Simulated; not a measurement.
Na3P (BiF3 type), relaxed with r2SCAN. Space group Fm-3m (No. 225), cubic; conventional cell a = 6.916 Å, 20.68 Å³ an atom. Na has 4 Na at 2.99 Å and 4 P at 2.99 Å; Na has 8 Na at 2.99 Å and 6 P at 3.46 Å; P has 14 Na at 2.99–3.46 Å.

The axes x, y and z are those of this cell:
```yaml
crystal:
  lattice:
    - [0.00000, 3.45812, 3.45812]
    - [3.45812, 0.00000, 3.45812]
    - [3.45812, 3.45812, 0.00000]
  atoms:
    - { symbol: Na, position: [0.25000, 0.25000, 0.25000] }
    - { symbol: Na, position: [0.75000, 0.75000, 0.75000] }
    - { symbol: Na, position: [0.50000, 0.50000, 0.50000] }
    - { symbol: P, position: [0.00000, 0.00000, 0.00000] }
```

Unstrained: With PBE the gap is 0.693 eV and direct, at Γ. The r2SCAN gap is direct at Γ: 1.307 eV. With HSE06 the gap is 1.368 eV and direct, at Γ. Meshes: PBE 6×6×6, r2SCAN 6×6×6, HSE06 4×4×4. Strains are changes of length per length. After each strain the atoms were relaxed again with r2SCAN within the symmetry that the strain leaves, so tilts or polar shifts that break it weren't tested; points keep the names that they have in the unstrained zone. (Calculated; spin-unpolarised; the phase may be known or hypothetical.)

Problem. Apply biaxial -3.97 % in x and y, z held. How far does the gap move, against the unstrained cell?

Solution. PBE: the gap goes from 0.693 to 1.052 eV (+0.359 eV); least and direct gap lie within 0.04 eV, so its kind isn't settled; with r2SCAN the top three valence levels at Γ, degenerate before, become 2+1 from the top over 22 meV. r2SCAN: the gap goes from 1.307 to 1.697 eV (+0.390 eV). HSE06: the gap goes from 1.368 to 1.789 eV (+0.421 eV); least and direct gap lie within 0.04 eV, so its kind isn't settled. The r2SCAN energy rises by 14.7 meV an atom.

Problem. Apply isotropic +2.06 % on every length. How far does the gap move, against the unstrained cell?

Solution. PBE: the gap goes from 0.693 to 0.445 eV (-0.248 eV). r2SCAN: the gap goes from 1.307 to 1.034 eV (-0.273 eV). HSE06: the gap goes from 1.368 to 1.075 eV (-0.293 eV). The r2SCAN energy rises by 6.9 meV an atom.

The meshes of the hybrids are coarse, so their gaps aren't converged to the digits shown.

The splittings at Γ are without spin-orbit coupling, which regroups them where it is of like size or larger.

Wall time of the runs with 4 atoms in the input: PBE single point (3 runs), 0.98 to 4.7 s each; r2SCAN single point (3 runs), 2.1 to 9.5 s each; HSE06 single point (3 runs), 20 s to 2.5 min each. They ran on 2 to 4 threads of Arm Neoverse V1 (where recorded). Launch command of the longest: `dft run input.yaml --threads 2 --pin off --max-ram 2211MiB --backend cpu --events-out ev --progress --plain --runs-dir out`. This isn't a like-for-like benchmark. Some hosts were shared, so the times are rough. The program was a development build.
